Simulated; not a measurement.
InP in the zincblende structure, relaxed with r2SCAN. Space group F-43m (No. 216), cubic; a = 5.908 Å in the conventional setting, 25.77 Å³ an atom. In has 4 P at 2.56 Å; P has 4 In at 2.56 Å.

The axes x, y and z are those of this cell:
```
CELL_PARAMETERS angstrom
0.00000 2.95379 2.95379
2.95379 0.00000 2.95379
2.95379 2.95379 0.00000
ATOMIC_POSITIONS crystal
In 0.00000 0.00000 0.00000
P 0.25000 0.25000 0.25000
```

Unstrained: With PBE the gap is 0.586 eV and direct, at Γ. The r2SCAN gap is direct at Γ: 1.026 eV. The HSE06 gap is direct at Γ: 1.357 eV. Meshes: PBE 8×8×8, r2SCAN 8×8×8, HSE06 6×6×6. Strains are changes of length per length. After each strain the atoms were relaxed again with r2SCAN within the symmetry that the strain leaves, so tilts or polar shifts that break it weren't tested; points keep the names that they have in the unstrained zone. The values are computed, spin-unpolarised, and not measurements.

(1) For epitaxial +0.86 % in the xy plane, how far does the free direction move, and what happens to the gap?

(2) Estimate what uniaxial +3.62 % along x, other directions held does to the gap.

(3) For epitaxial +2.66 % in the plane normal to [111], how far does the free direction move, and what happens to the gap?

(4) Order the strained cells by their HSE06 gap, smallest first.
A. epitaxial +2.66 % in the plane normal to [111]
B. epitaxial +0.86 % in the xy plane
C. uniaxial +3.62 % along x, other directions held

## Answers

(1) The normal strain at zero normal stress is -0.97 %, 1.13 of the in-plane strain with the sign turned. PBE: the gap goes from 0.586 to 0.489 eV (-0.097 eV); with r2SCAN the top three valence levels at Γ, degenerate before, become 1+2 from the top over 86 meV. r2SCAN: the gap goes from 1.026 to 0.924 eV (-0.102 eV). HSE06: the gap goes from 1.357 to 1.252 eV (-0.105 eV).

(2) PBE: the gap goes from 0.586 to 0.328 eV (-0.258 eV); with r2SCAN the top three valence levels at Γ, degenerate before, become 2+1 from the top over 178 meV. r2SCAN: the gap goes from 1.026 to 0.752 eV (-0.274 eV). HSE06: the gap goes from 1.357 to 1.070 eV (-0.287 eV). The r2SCAN energy rises by 10.2 meV an atom.

(3) The normal strain at zero normal stress is -1.51 %, 0.57 of the in-plane strain with the sign turned. PBE: the gap goes from 0.586 to 0.260 eV (-0.326 eV); with r2SCAN the top three valence levels at Γ, degenerate before, become 1+2 from the top over 212 meV. r2SCAN: the gap goes from 1.026 to 0.641 eV (-0.385 eV). HSE06: the gap goes from 1.357 to 0.956 eV (-0.401 eV).

(4) A (0.96 eV), C (1.07 eV), B (1.25 eV).

Spin-orbit coupling is left out, which matters wherever the heavy atoms make up the band edges.

The meshes of the hybrids are coarse, so their gaps aren't converged to the digits shown.

The splittings at Γ are without spin-orbit coupling, which regroups them where it is of like size or larger.

Wall times with 2 atoms in the input: PBE single point (4 runs), 1.5 to 2.8 s each; r2SCAN single point (4 runs), 3.5 to 5.7 s each; HSE06 single point (4 runs), 39 s to 1.9 min each. They ran on 4 threads of Intel Xeon at 2.5 GHz (Skylake/Cascade Lake), where recorded. Launch command of the longest: `dft run input.yaml --threads 4 --pin off --max-ram 4608MiB --backend cpu --events-out ev --progress --plain --runs-dir out`. This isn't a like-for-like benchmark. Some hosts were shared with other jobs. The program was a development build.
